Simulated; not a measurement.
**Structures of SiB₃: which is lowest?**

Plane-wave DFT with scalar-relativistic PAW potentials, cutoff 420 eV, Γ-centred meshes chosen by cell and gap, Gaussian smearing with energies taken to zero width. Every cell was relaxed (cell and atoms) in a run of its own, within the symmetry of its start. Functional: PBE.

Relaxed structures (starts from databases or built by putting these elements on another compound's sites):
A. P6/mmm, 4 atoms in the computed cell, a = 3.431 Å, c = 3.464 Å; sites (symmetry × multiplicity) Si 6/mmm × 1, B mmm × 3; start: built
B. Cc, 8 atoms in the computed cell, a = 3.210 Å, b = 5.300 Å, c = 8.774 Å, β = 91.0°; sites (symmetry × multiplicity) Si 1 × 4, B 1 × 4 + 1 × 4 + 1 × 4; start: built
C. P1, 8 atoms in the computed cell, a = 3.037 Å, b = 3.225 Å, c = 7.250 Å, α = 90.6°, β = 95.7°, γ = 91.3°; sites (symmetry × multiplicity) Si 1 × 1 + 1 × 1, B 1 × 1 + 1 × 1 + 1 × 1 + 1 × 1 + 1 × 1 + 1 × 1; start: built

Rank them by energy. Could pressure change the order?

| structure | group | E − E(lowest) (meV/atom) | V (Å³/atom) | gap on mesh (eV) |
| --- | --- | --- | --- | --- |
| B | Cc | 0.0 | 9.33 | 0.00 |
| C | P1 | 57 | 8.83 | 0.00 |
| A | P6/mmm | 286 | 8.83 | 0.00 |

B is lowest, 57 meV/atom under C. C is denser by 0.50 Å³/atom, so pressure favours it: ΔE/ΔV, with ΔE in eV and 1 eV/Å³ = 160.2 GPa, gives about 18 GPa for equal enthalpy if both cells were rigid; at such pressures compression changes ΔV much, so this is a scale only. Other structures may lie lower than all of these, and vibrations aren't counted.

Cost: 5 timed runs behind this (PBE cell relaxation; inputs of 4 to 8 atoms) took 8.8 s to 6.5 min of wall time each (median 31 s), on one thread of Arm Neoverse V1 or Arm Neoverse V2. Launch command: `dft run input.yaml --threads 1 --pin off --max-ram 2560MiB --backend cpu --events-out ev --progress --plain --runs-dir out`. The hosts were shared, and the program was a development build.
